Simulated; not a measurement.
All numbers below come from DFT PBE, scalar-relativistic, plane waves, PAW. Several structures of Nb2SiO3 were relaxed, and the powder pattern of one of them was computed from 10° to 70° in 2θ (λ = 1.5406 Å; lines under 1 % are left out).

Cu Kα1 powder pattern (kinematic, no thermal factors).
| 2θ (°) | relative intensity |
| --- | --- |
| 10.54 | 59 |
| 32.01 | 32 |
| 32.52 | 6 |
| 35.96 | 100 |
| 42.11 | 62 |
| 43.13 | 7 |
| 45.99 | 51 |
| 47.32 | 7 |
| 50.17 | 1 |
| 54.70 | 5 |
| 57.13 | 24 |
| 59.64 | 16 |
| 64.88 | 9 |
| 66.92 | 2 |
| 67.07 | 15 |
| 68.12 | 3 |

**Question.** Which structure gives it?
A.

Space group I4/mmm (No. 139). a = 2.789 Å, b = 2.789 Å, c = 16.765 Å, α = 90.00°, β = 90.00°, γ = 90.00°
| atom | site | symmetry | x | y | z |
| --- | --- | --- | --- | --- | --- |
| Nb | 4e | 4mm | 0.0000 | 0.0000 | 0.3177 |
| Si | 2a | 4/mmm | 0.0000 | 0.0000 | 0.0000 |
| O | 4e | 4mm | 0.5000 | 0.5000 | 0.3993 |
| O | 2b | 4/mmm | 0.5000 | 0.5000 | 0.0000 |

B.

Space group Pc (No. 7). a = 5.358 Å, b = 5.335 Å, c = 5.314 Å, α = 90.00°, β = 97.12°, γ = 90.00°
```csv
atom,site,symmetry,x,y,z
Nb,2a,1,0.3349,0.0801,0.7116
Nb,2a,1,0.7382,0.7101,0.8066
Si,2a,1,0.2814,0.5487,0.5484
O,2a,1,0.0640,0.9030,0.8732
O,2a,1,0.9405,0.5420,0.5357
O,2a,1,0.6409,0.9925,0.5246
```

C.

Space group Amm2 (No. 38). a = 3.000 Å, b = 6.790 Å, c = 8.338 Å, α = 90.00°, β = 90.00°, γ = 90.00°
| atom | site | symmetry | x | y | z |
| --- | --- | --- | --- | --- | --- |
| Nb | 2b | mm2 | 0.5000 | 0.5000 | 0.9725 |
| Nb | 2a | mm2 | 0.0000 | 0.5000 | 0.5415 |
| Si | 2a | mm2 | 0.0000 | 0.5000 | 0.2209 |
| O | 2a | mm2 | 0.0000 | 0.5000 | 0.7912 |
| O | 4e | m.. | 0.5000 | 0.1907 | 0.9870 |

**Answer.** A. Its strongest line, at 2θ = 35.96°, has d = λ/(2 sin θ) = 2.495 Å and is the (1 0 3) reflection of the conventional I4/mmm cell with a = 2.789 Å, c = 16.765 Å. The others have their strongest lines at 30.3° (B); 34.4° (C).

The cells needn't be stable.
